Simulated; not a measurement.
# Ni in Ir(111), 2x2: scattering by a point defect

Wanted: the reflection from a plane of defects, Ni in Ir(111), 2x2, and the resistivity it implies.

Calculated with an electronic-structure code; plane-wave DFT, PBE, PAW files, collinear spin; ballistic transport by layer matching (Landauer), zero bias; PAW set soft_1, in the first sound run; inputs show where later runs differ.

### 1. The structure

The cell holds 44 atoms: 43 Ir and 1 Ni. Cell: a = 5.430 Å, b = 5.430 Å, c = 24.434 Å, α = 86.8°, β = 93.2°, γ = 120.0°. It derives from Ir. Regions: lead, 24 atoms (24 Ir); scattering region, 20 atoms (19 Ir and 1 Ni). The structure is stacked along c, and the current runs across the ab planes.

### 2. Transmission at ideal sites

The defect sits in one plane of the supercell, all atoms on ideal sites; the layers about the cell's end are the lead. The mesh across the current, 12×12, is finer than the density's, because channels open and close sharply across the zone. Energies from -0.1 to 0.1 eV in steps of 0.05 eV are too few for the program's thermal sum, so it prints no conductance; for a metal the transmission near the Fermi level serves, at a fraction of the cost.

Input file input.yaml:

```yaml
crystal:
  lattice:
    - [5.4297315514, 0.0, 0.0]
    - [-2.7148657757, 4.7022854592, 0.0]
    - [-1.3574328878, 0.7837142432, 24.3834648588]
  atoms:
    - { symbol: Ir, position: [0.0075757576, 0.9924242424, 0.0454545455] }
    - { symbol: Ir, position: [0.0075757576, 0.4924242424, 0.0454545455] }
    - { symbol: Ir, position: [0.5075757576, 0.9924242424, 0.0454545455] }
    - { symbol: Ir, position: [0.5075757576, 0.4924242424, 0.0454545455] }
    - { symbol: Ir, position: [0.1893939394, 0.3106060606, 0.1363636364] }
    - { symbol: Ir, position: [0.1893939394, 0.8106060606, 0.1363636364] }
    - { symbol: Ir, position: [0.6893939394, 0.3106060606, 0.1363636364] }
    - { symbol: Ir, position: [0.6893939394, 0.8106060606, 0.1363636364] }
    - { symbol: Ir, position: [0.3712121212, 0.1287878788, 0.2272727273] }
    - { symbol: Ir, position: [0.3712121212, 0.6287878788, 0.2272727273] }
    - { symbol: Ir, position: [0.8712121212, 0.1287878788, 0.2272727273] }
    - { symbol: Ir, position: [0.8712121212, 0.6287878788, 0.2272727273] }
    - { symbol: Ir, position: [0.053030303, 0.946969697, 0.3181818182] }
    - { symbol: Ir, position: [0.053030303, 0.446969697, 0.3181818182] }
    - { symbol: Ir, position: [0.553030303, 0.946969697, 0.3181818182] }
    - { symbol: Ir, position: [0.553030303, 0.446969697, 0.3181818182] }
    - { symbol: Ir, position: [0.2348484848, 0.2651515152, 0.4090909091] }
    - { symbol: Ir, position: [0.2348484848, 0.7651515152, 0.4090909091] }
    - { symbol: Ir, position: [0.7348484848, 0.2651515152, 0.4090909091] }
    - { symbol: Ir, position: [0.7348484848, 0.7651515152, 0.4090909091] }
    - { symbol: Ni, position: [0.4166666667, 0.0833333333, 0.5], spin: 1.0 }
    - { symbol: Ir, position: [0.4166666667, 0.5833333333, 0.5] }
    - { symbol: Ir, position: [0.9166666667, 0.0833333333, 0.5] }
    - { symbol: Ir, position: [0.9166666667, 0.5833333333, 0.5] }
    - { symbol: Ir, position: [0.0984848485, 0.9015151515, 0.5909090909] }
    - { symbol: Ir, position: [0.0984848485, 0.4015151515, 0.5909090909] }
    - { symbol: Ir, position: [0.5984848485, 0.9015151515, 0.5909090909] }
    - { symbol: Ir, position: [0.5984848485, 0.4015151515, 0.5909090909] }
    - { symbol: Ir, position: [0.2803030303, 0.2196969697, 0.6818181818] }
    - { symbol: Ir, position: [0.2803030303, 0.7196969697, 0.6818181818] }
    - { symbol: Ir, position: [0.7803030303, 0.2196969697, 0.6818181818] }
    - { symbol: Ir, position: [0.7803030303, 0.7196969697, 0.6818181818] }
    - { symbol: Ir, position: [0.4621212121, 0.0378787879, 0.7727272727] }
    - { symbol: Ir, position: [0.4621212121, 0.5378787879, 0.7727272727] }
    - { symbol: Ir, position: [0.9621212121, 0.0378787879, 0.7727272727] }
    - { symbol: Ir, position: [0.9621212121, 0.5378787879, 0.7727272727] }
    - { symbol: Ir, position: [0.1439393939, 0.8560606061, 0.8636363636] }
    - { symbol: Ir, position: [0.1439393939, 0.3560606061, 0.8636363636] }
    - { symbol: Ir, position: [0.6439393939, 0.8560606061, 0.8636363636] }
    - { symbol: Ir, position: [0.6439393939, 0.3560606061, 0.8636363636] }
    - { symbol: Ir, position: [0.3257575758, 0.1742424242, 0.9545454545] }
    - { symbol: Ir, position: [0.3257575758, 0.6742424242, 0.9545454545] }
    - { symbol: Ir, position: [0.8257575758, 0.1742424242, 0.9545454545] }
    - { symbol: Ir, position: [0.8257575758, 0.6742424242, 0.9545454545] }
magnetization:
  spin_polarized: true
kpoints:
  mp_grid: { grid: [5, 5, 1] }
hamiltonian:
  xc: pbe
  pseudopotentials: { kind: paw, paw: { folder: soft_1 } }
scf:
  occupations: { method: fermi_dirac, width: 0.1 }
output:
  transmission: { leads: [[0, 4]], kmesh: [12, 12], e_range: [-0.1, 0.1], de: 0.05 }
  write_potential: true
  write_density: true
  volumetric_format: npy
  elf: true
```

On the command line:

```bash
> dft run input.yaml --threads 4 --pin off --max-ram 15360MiB --backend cpu --events-out ev --progress --plain --runs-dir out
```

Numbers of over 12 decimals in the logs are rounded to 6 here.

The log of the run:

```text
Engine: dft, aarch64-unknown-linux-gnu
Pseudopotentials: kind: paw
Pseudopotential: Ir, paw, valence charge 17, recommended cutoff 420 eV (normal), soft_1/Ir.paw
Pseudopotential: Ni, paw, valence charge 18, recommended cutoff 420 eV (normal), soft_1/Ni.paw
Functional definition: PBE
  parameter kappa = 0.804
  parameter beta = 0.066725
  exchange = pbe_x(kappa = kappa, mu = beta*pi^2/3)
  correlation = pbe_c(beta = beta)
Crystal: 44 atoms, lattice volume = 622.562 Å³
Basis set: ecut = 420 eV, 12125 PW (Γ)
Bands: 450, of which v1, the nominal top of the filled ones, is band 375 counted from 1 (374 counted from 0)
Symmetry: 4 space group operations
Space group: C2/m (ITA 12), of the structure as read, at distance tolerance 8.5e-5 Å
Magnetic group: BNS 12.58 (UNI 65), of the structure as read, at distance tolerance 8.5e-5 Å
k-points: 9 of 25
Non-local potential: Ir, projectors of the file, l = 0: 3, l = 1: 2, l = 2: 2, l = 3: 1
Non-local potential: Ni, projectors of the file, l = 0: 3, l = 1: 2, l = 2: 3, l = 3: 1
PAW form: soft (Blöchl's): semilocal exchange-correlation on the pseudo side does not see the compensation charge
PAW one-centre angular grid: Ir, 590 points (default); XC on 64 Gauss nodes
PAW one-centre angular grid: Ni, 590 points (default); XC on 64 Gauss nodes
Initial density: superposition of atomic densities (chi_scale 0.1, normalization cell)
Starting moments: Σ|m| = 1 μB on 1 of 44 sites
Initial wavefunctions: pseudopotential atomic-orbital guess
Functional: x = pbe(κ = 0.804, μ = 0.219515), c = pbe(β = 0.066725)
iter 1 solved again at ethr=2.66e-3 eV; its pass at ethr=3.10e-3 eV (dr2=1.99e1 eV) is discarded
SCF iter   1: F=—  HF=-519126.351176 eV  |F-HF|=—  |Δ(HF+E_count)|=         —  Δρ=2.53e-2 (↑2.50e-2 ↓2.53e-2)  dr2=2.00e1  dr2_m=5.05e-2  M=1.188 μB ∫|m|=1.280 μB  β_m=0.30  ethr=2.66e-3  ⟨swp⟩=1.7  Hψ=35123  notcnv=0
Mixer restart at iter 1: flushing history
preconditioner: auto → Kerker (q_TF=auto, 2.814 Å⁻¹)  [metal: Δε(μ)=0.002 eV  Ē_g=7.075 eV  σ=0.100 eV  W_gap=0.00  n_scr=250 (ndim 8)  ℏωp=29.7 eV  f_vac=0.000  D(μ)=38.25/eV (n_scr^D=374)]
spin=Collinear: Kerker preconditioning applied to the charge; magnetization (m = ρ↑ − ρ↓) channel mixes plain (no charge-response kernel on spin).
SCF iter   2: F=—  HF=-519124.779078 eV  |F-HF|=—  |Δ(HF+E_count)|=    1.57e0  Δρ=1.92e-2 (↑1.77e-2 ↓1.92e-2)  dr2=7.77e0  dr2_m=1.40e-1  M=1.031 μB ∫|m|=1.121 μB  β_m=0.64  ethr=2.66e-3  ⟨swp⟩=2.0  Hψ=8487  notcnv=0
SCF iter   3: F=—  HF=-519124.107624 eV  |F-HF|=—  |Δ(HF+E_count)|=   6.71e-1  Δρ=7.86e-3 (↑7.86e-3 ↓5.01e-3)  dr2=4.28e0  dr2_m=2.12e-2  M=0.865 μB ∫|m|=0.969 μB  β_m=0.61  ethr=1.04e-3  ⟨swp⟩=3.2  Hψ=17279  notcnv=0  defer=4
SCF iter   4: F=—  HF=-519123.949011 eV  |F-HF|=—  |Δ(HF+E_count)|=   1.59e-1  Δρ=5.74e-3 (↑1.65e-3 ↓5.74e-3)  dr2=1.12e0  dr2_m=3.82e-2  M=0.727 μB ∫|m|=0.822 μB  β_m=0.80  ethr=5.71e-4  ⟨swp⟩=2.0  Hψ=16831  notcnv=0  defer=403
SCF iter   5: F=—  HF=-519123.944685 eV  |F-HF|=—  |Δ(HF+E_count)|=   4.33e-3  Δρ=7.84e-3 (↑7.84e-3 ↓6.51e-3)  dr2=7.67e-1  dr2_m=2.69e-3  M=0.679 μB ∫|m|=0.768 μB  β_m=0.62  ethr=1.50e-4  ⟨swp⟩=2.0  Hψ=15753  notcnv=0  defer=276
SCF iter   6: F=—  HF=-519123.903390 eV  |F-HF|=—  |Δ(HF+E_count)|=   4.13e-2  Δρ=2.63e-3 (↑2.63e-3 ↓2.23e-3)  dr2=1.12e-1  dr2_m=3.45e-4  M=0.643 μB ∫|m|=0.725 μB  β_m=0.81  ethr=1.02e-4  ⟨swp⟩=2.0  Hψ=16757  notcnv=0  defer=264
SCF iter   7: F=—  HF=-519123.922206 eV  |F-HF|=—  |Δ(HF+E_count)|=   1.88e-2  Δρ=1.87e-3 (↑1.87e-3 ↓1.80e-3)  dr2=1.40e-1  dr2_m=6.31e-5  M=0.590 μB ∫|m|=0.665 μB  β_m=0.76  ethr=1.49e-5  ⟨swp⟩=2.0  Hψ=15186  notcnv=0  defer=378
SCF iter   8: F=—  HF=-519123.919318 eV  |F-HF|=—  |Δ(HF+E_count)|=   2.89e-3  Δρ=4.71e-4 (↑4.71e-4 ↓4.19e-4)  dr2=2.34e-2  dr2_m=2.27e-5  M=0.584 μB ∫|m|=0.656 μB  β_m=0.70  ethr=1.49e-5  ⟨swp⟩=2.0  Hψ=14903  notcnv=0  defer=396
[...]
SCF 1 converged in 26 iterations: F = -519123.919179 eV  dr2 = 3.05e-8
  greatest PAW one-centre occupation: 1.000 electrons in one spin orbital (limit 2), on the Ni atom at site 20 (counted from 0), in its partial waves of l = 1
transmission: 380 of 3784 steps passed
transmission: 760 of 3784 steps passed
[...]
transmission: 3784 of 3784 steps passed
Starting moments: Σ|m| = 131 μB on 44 of 44 sites
[...]
preconditioner: auto → Kerker (q_TF=auto, 2.814 Å⁻¹)  [metal: Δε(μ)=0.004 eV  Ē_g=7.247 eV  σ=0.100 eV  W_gap=0.01  n_scr=250 (ndim 8)  ℏωp=29.7 eV  f_vac=0.000  D(μ)=53.17/eV (n_scr^D=642)]
spin=Collinear: Kerker preconditioning applied to the charge; magnetization (m = ρ↑ − ρ↓) channel mixes plain (no charge-response kernel on spin).
[...]
spin-set hold released at iteration 8 (site moments contracting): the magnetisation degrees of freedom join the quasi-Newton model from the next iteration; the mixer history was flushed
[...]
SCF iter  35: F=—  HF=-519123.919180 eV  |F-HF|=—  |Δ(HF+E_count)|=   1.52e-7  Δρ=1.22e-5 (↑1.22e-5 ↓8.40e-6)  dr2=6.05e-6  dr2_m=6.04e-8  M=0.029 μB ∫|m|=0.032 μB  β_m=0.90  ethr=2.52e-10  ⟨swp⟩=3.3  Hψ=17586  notcnv=0  defer=153
SCF iter  36: F=—  HF=-519123.919179 eV  |F-HF|=—  |Δ(HF+E_count)|=   5.08e-7  Δρ=1.90e-5 (↑1.90e-5 ↓1.54e-5)  dr2=8.87e-6  dr2_m=5.41e-8  M=0.090 μB ∫|m|=0.100 μB  β_m=0.08  ethr=2.52e-10  ⟨swp⟩=3.9  Hψ=22759  notcnv=0  defer=153
SCF iter  37: F=—  HF=-519123.919179 eV  |F-HF|=—  |Δ(HF+E_count)|=   1.05e-7  Δρ=1.48e-5 (↑1.48e-5 ↓9.31e-6)  dr2=4.10e-6  dr2_m=1.27e-7  M=0.063 μB ∫|m|=0.071 μB  β_m=0.17  ethr=2.52e-10  ⟨swp⟩=3.2  Hψ=16925  notcnv=0  defer=153
SCF iter  38: F=—  HF=-519123.919180 eV  |F-HF|=—  |Δ(HF+E_count)|=   5.33e-7  Δρ=2.78e-5 (↑2.78e-5 ↓2.41e-5)  dr2=1.69e-5  dr2_m=3.44e-7  M=-0.000 μB ∫|m|=0.005 μB  β_m=0.25  ethr=2.52e-10  ⟨swp⟩=3.9  Hψ=22723  notcnv=0  defer=153  recentre
SCF iter  39: F=—  HF=-519123.919180 eV  |F-HF|=—  |Δ(HF+E_count)|=   5.29e-7  Δρ=3.72e-5 (↑3.72e-5 ↓3.38e-5)  dr2=4.17e-5  dr2_m=9.67e-8  M=-0.055 μB ∫|m|=0.063 μB  β_m=0.44  ethr=2.52e-10  ⟨swp⟩=4.0  Hψ=22382  notcnv=0  defer=153
SCF iter  40: F=—  HF=-519123.919180 eV  |F-HF|=—  |Δ(HF+E_count)|=   4.75e-7  Δρ=2.35e-5 (↑2.34e-5 ↓2.35e-5)  dr2=2.38e-5  dr2_m=5.68e-8  M=-0.020 μB ∫|m|=0.023 μB  β_m=0.25  ethr=2.52e-10  ⟨swp⟩=3.2  Hψ=17762  notcnv=0  defer=153
SCF iter  41: F=—  HF=-519123.919179 eV  |F-HF|=—  |Δ(HF+E_count)|=   5.42e-7  Δρ=1.13e-5 (↑1.13e-5 ↓1.08e-5)  dr2=5.15e-6  dr2_m=9.11e-9  M=-0.056 μB ∫|m|=0.063 μB  β_m=0.38  ethr=2.52e-10  ⟨swp⟩=3.2  Hψ=17546  notcnv=0  defer=153
SCF iter  42: F=—  HF=-519123.919179 eV  |F-HF|=—  |Δ(HF+E_count)|=   1.91e-7  Δρ=7.75e-6 (↑7.36e-6 ↓7.75e-6)  dr2=1.69e-6  dr2_m=6.65e-10  M=0.004 μB ∫|m|=0.005 μB  β_m=0.28  ethr=2.52e-10  ⟨swp⟩=4.0  Hψ=22537  notcnv=0  defer=153
SCF iter  43: F=—  HF=-519123.919179 eV  |F-HF|=—  |Δ(HF+E_count)|=   9.42e-8  Δρ=2.41e-6 (↑2.41e-6 ↓2.28e-6)  dr2=1.21e-7  dr2_m=9.78e-10  M=-0.025 μB ∫|m|=0.029 μB  β_m=0.64  ethr=2.26e-10  ⟨swp⟩=3.2  Hψ=17412  notcnv=0  defer=153
SCF iter  44: F=-519123.919179 eV  HF=-519123.919179 eV  |F-HF|=1.33e-8  |Δ(HF+E_count)|=   4.85e-8  Δρ=4.76e-7 (↑3.12e-7 ↓4.76e-7)  dr2=1.36e-8  dr2_m=2.21e-10  M=-0.010 μB ∫|m|=0.011 μB  ethr=1.34e-11  ⟨swp⟩=4.0  Hψ=28326  notcnv=0
SCF 2 converged in 44 iterations: F = -519123.919179 eV  dr2 = 1.36e-8
SCF converged after 26 iterations
Magnetization: -0.0147 μB (374.4927 up, 374.5073 down)
Absolute magnetization: 0.0164 μB (∫|ρ↑−ρ↓|, with the PAW one-centre terms)
Spin contamination: 0.0000 ħ² per cell (⟨S²⟩ above its minimum at these occupations)
Per-site moments (μB) at R_I (Å): [(-2.8436815473890265e-5, 1.119882), (1.558903447441156e-7, 1.119882), (-9.99230820295691e-6, 1.119882), (-2.8436815473875357e-5, 1.119882), (4.492692662861973e-6, 1.119882), (1.9299671465238533e-5, 1.119882), (1.9299671465215656e-5, 1.119882), (-5.230292794572786e-5, 1.119882), (-1.6906934441360522e-5, 1.119882), (3.437153920569338e-5, 1.119882), (3.437153920550692e-5, 1.119882), (3 [...]
Free energy (F): -519123.919179 eV
Harris-Foulkes:  -519123.919179 eV  (|F-HF|=2.92e-8)
Internal energy: -519122.516927 eV  (E = F + TS)
E sigma→0 (E₀):  -519123.218053 eV
Entropy (-TS):   -1.402253 eV (-31.869 meV/atom)
Fermi energy:    25.501397 eV
--- Per-component energies (eV) ---
  E_band       = -3927.948456
  E_kinetic    = 23571.423922
  E_local      = -50389.046431  (includes V_loc(G=0)·N_el)
  E_nonlocal   = 8047.176063
  E_hartree    = 19349.821274
  E_xc         = -10024.390423
  E_vxc        = -11198.722980  (∫ρ·V_xc dr)
  E_paw        = -400057.841526  (= ΣΔE_a)
  E_vpaw       = -12658.433337  (= ΣTr[D̂ρ^β])
  E_aug_tail   = 0.015575  (compensation charges beyond the density's cutoff)
  E_ewald      = -109619.675380
  E_smearing   = -1.402253  (= −TS)
  E_closure    = 0.000000  (closes the sum)
  Σ components = -519123.919179   (vs F -519123.919179, Δ=0.00e0)
--- Band table (eV; the first three rows and the last of 18) ---
  k-point 0 ↑: bands = [... 371 lower, 26.2881, 26.3281, 26.3495, 26.3550, 26.3853, 26.3854, 26.3855, 26.3974, ... 71 higher]
  k-point 1 ↑: bands = [... 371 lower, 25.7695, 25.8054, 25.8284, 25.8552, 25.8697, 25.8909, 25.9083, 25.9452, ... 71 higher]
  k-point 2 ↑: bands = [... 371 lower, 24.8087, 24.8679, 24.9603, 24.9907, 25.0930, 25.1260, 25.2717, 25.3309, ... 71 higher]
  k-point 8 ↓: bands = [... 371 lower, 24.8029, 24.8420, 24.9020, 24.9939, 25.0161, 25.0271, 25.1007, 25.1989, ... 71 higher]
--- Transmission ---
  basis      : 223 plane waves across, 44 finite elements along
  points     : 43, standing for a mesh of 12 x 12
  energies   : 5 from -0.100000 to 0.100000 eV about the Fermi level, 0.050000 eV apart; the leads are filled to 0.000000 eV, and channels, transmission and decay are at 0.000000 eV
  crystal 0  : Ir4, at the sites [0, 4], period 2.2167 Å, over 22.17 Å; its Hamiltonian steps by up to 4.6 meV
    offset         : up to 0.0000 Å between an atom of the period and one for which it stands
    channels       : 6.597222e0 up, 6.597222e0 down
    conductance    : none, the energies end too early or step too widely for 300 K: set another output.transmission.e_range or a lower de, or, where they end at an eighth of basis.ecutwfc, a higher one
  junction   : crystal 0 to crystal 0, 0.70 to 22.86 Å
    transmission   : 4.818223e0 up, 4.796915e0 down
    conductance    : none, the energies end too early or step too widely for 300 K: set another output.transmission.e_range or a lower de, or, where they end at an eighth of basis.ecutwfc, a higher one
```

Run time: 32 min. Hardware: 4 threads of Arm Neoverse V1, shared host; peak memory 6.9 GiB; 2 h of CPU time.

Numbers from this step:

```
free energy                  : -519123.9192 eV
energy at zero smearing      : -519123.2181 eV
Fermi energy                 : 25.50 eV
magnetization                : -0.01466 μB
absolute magnetization       : 0.01643 μB
cell area                    : 25.53 Å²
transmission, spin up        : 4.818
transmission, spin down      : 4.797
open channels, spin up       : 6.597
open channels, spin down     : 6.597
step of the lead's potential : 4.6 meV
```

Per spin. Table of transmission, zone mean by energy, zero at the Fermi level:

| energy (eV) | T up | T down |
| --- | --- | --- |
| -0.1000 | 4.88 | 4.87 |
| -0.0500 | 4.85 | 4.83 |
| 0.0000 | 4.82 | 4.80 |
| 0.0500 | 4.77 | 4.76 |
| 0.1000 | 4.84 | 4.83 |

Per spin. The open channels, zone mean, lead up = lead down by energy, zero at the Fermi level:

```csv
energy (eV),"open channels, zone mean, lead up = lead down"
-0.1000,6.31
-0.0500,6.39
0.0000,6.60
0.0500,6.60
0.1000,6.81
```

Transmission over k1 and k2. At 0.0000 eV from the Fermi level, spin up.

Ten even steps from '_' (2.54) to '@' (6.95):
```
++==++----++==++========
==++++**==**++++====__==
**--****----****--**====
==--==--==**==--==--====
++++**--**@@@@**--**++++
++==++**==@@@@@@==**++==
++++++**--**@@@@**--**++
======--==--==**==--==--
**====**--****----****--
====__====++++**==**++++
++========++==++----++==
++++==**==++++++==**==++
```
Columns: k1 (b1) from -0.5 to 0.417; rows upwards: k2 (b2) from -0.5 to 0.417.

Open channels over k1 and k2. At 0.0000 eV from the Fermi level, spin up.

Ten even steps from '_' (6.00) to '@' (9.00):
```
__________________----__
______--__--______--__--
**__--@@----@@--__**----
______--__--__--________
____------****------____
______@@__******__@@____
______------****------__
__________--__--__--____
**----**__--@@----@@--__
__--__--______--__--____
____----________________
______**__________**____
```
Columns: k1 (b1) from -0.5 to 0.417; rows upwards: k2 (b2) from -0.5 to 0.417.

Transmission over k1 and k2. At 0.0000 eV from the Fermi level, spin down.

Ten even steps from '0' (2.53) to '9' (6.92):
```
555335554444
455646554404
636633663644
434346434344
556369963655
555649994655
555636996365
444343464343
644636633663
440445564655
544445553355
554645554645
```
Columns: k1 (b1) from -0.5 to 0.417; rows upwards: k2 (b2) from -0.5 to 0.417.

Open channels over k1 and k2. At 0.0000 eV from the Fermi level, spin down.

Values, 12 rows by 12 columns:
```
6.00 6.00 6.00 6.00 6.00 6.00 6.00 6.00 6.00 7.00 7.00 6.00
6.00 6.00 6.00 7.00 6.00 7.00 6.00 6.00 6.00 7.00 6.00 7.00
8.00 6.00 7.00 9.00 7.00 7.00 9.00 7.00 6.00 8.00 7.00 7.00
6.00 6.00 6.00 7.00 6.00 7.00 6.00 7.00 6.00 6.00 6.00 6.00
6.00 6.00 7.00 7.00 7.00 8.00 8.00 7.00 7.00 7.00 6.00 6.00
6.00 6.00 6.00 9.00 6.00 8.00 8.00 8.00 6.00 9.00 6.00 6.00
6.00 6.00 6.00 7.00 7.00 7.00 8.00 8.00 7.00 7.00 7.00 6.00
6.00 6.00 6.00 6.00 6.00 7.00 6.00 7.00 6.00 7.00 6.00 6.00
8.00 7.00 7.00 8.00 6.00 7.00 9.00 7.00 7.00 9.00 7.00 6.00
6.00 7.00 6.00 7.00 6.00 6.00 6.00 7.00 6.00 7.00 6.00 6.00
6.00 6.00 7.00 7.00 6.00 6.00 6.00 6.00 6.00 6.00 6.00 6.00
6.00 6.00 6.00 8.00 6.00 6.00 6.00 6.00 6.00 8.00 6.00 6.00
```
Columns: k1 (b1) from -0.5 to 0.417; rows upwards: k2 (b2) from -0.5 to 0.417.

Spin density in the ca plane at fractional y = 0.083, with atoms of Ni and Ir within 0.2 Å of it.

Ten even steps from '0' (-1.84 × 1e-2 e/Å³) to '9' (0.00 × 1e-2 e/Å³), each cell a mean:
```
99999999999999999999999999999999999999999999
99999999999999999999999999999999999999999999
99999999999999999999999999999999999999999999
99999999999999999999999999999999999999999999
99999999999999999999999999999999999999999999
99999999999999999999999999999999999999999999
99999999999999999999999998999999999999999999
99999999999999999999999970699999999999999999
99999999999999999999999971799999999999999999
99999999999999999999999998999999999999999999
99999999999999999999999999999999999999999999
99999999999999999999999999999999999999999999
99999999999999999999999999999999999999999999
99999999999999999999999999999999999999999999
```
Columns run along c (16.0 Å, from fractional 0.13 to 0.78 of the cell), rows up along a (5.4 Å). Atoms in or near the plane, at fractional coordinates: Ni at (0.50, 0.42), Ir at (0.50, 0.92).

ELF in the ca plane at fractional y = 0.083, with atoms of Ni and Ir within 0.2 Å of it. It is the smooth field of the valence electrons, not physical close to the nuclei.

Ten even steps from '0' (0.16) to '9' (0.94), each cell a mean:
```
22111354421111100011111353531111100011111254
11111454531111100011111354531111100011112234
11111454521111100011111245421111111123321112
22111344322122211112111122211122212234431112
12111111111244322122211111111123212234421112
11100112111244322112211000001112111122112234
11111122112123211111110013100111100011111254
22111354421111100012210059600122100011111254
11111454531111100012210059500122100011112234
11111454521111100011110012000111111123321112
22111344322122211112211000001122212234431112
12111111111244322122211111111123212234421112
11100112111244322112211123211112111122112234
11111122112123211111111245531111100011111254
```
Columns run along c (16.0 Å, from fractional 0.13 to 0.78 of the cell), rows up along a (5.4 Å). Atoms in or near the plane, at fractional coordinates: Ni at (0.50, 0.42), Ir at (0.50, 0.92).

(Part 1 of 3 ends here.)

[Logs are printed without paths, hosts, clocks, repeated set-up lines and the standing remarks that a program may print on its own settings, such as how far it seeks lower states.]

[Hosts, paths, dates, database ids (printed as entryN), source tags and the programs' standing remarks are cut or masked in the printed files.]
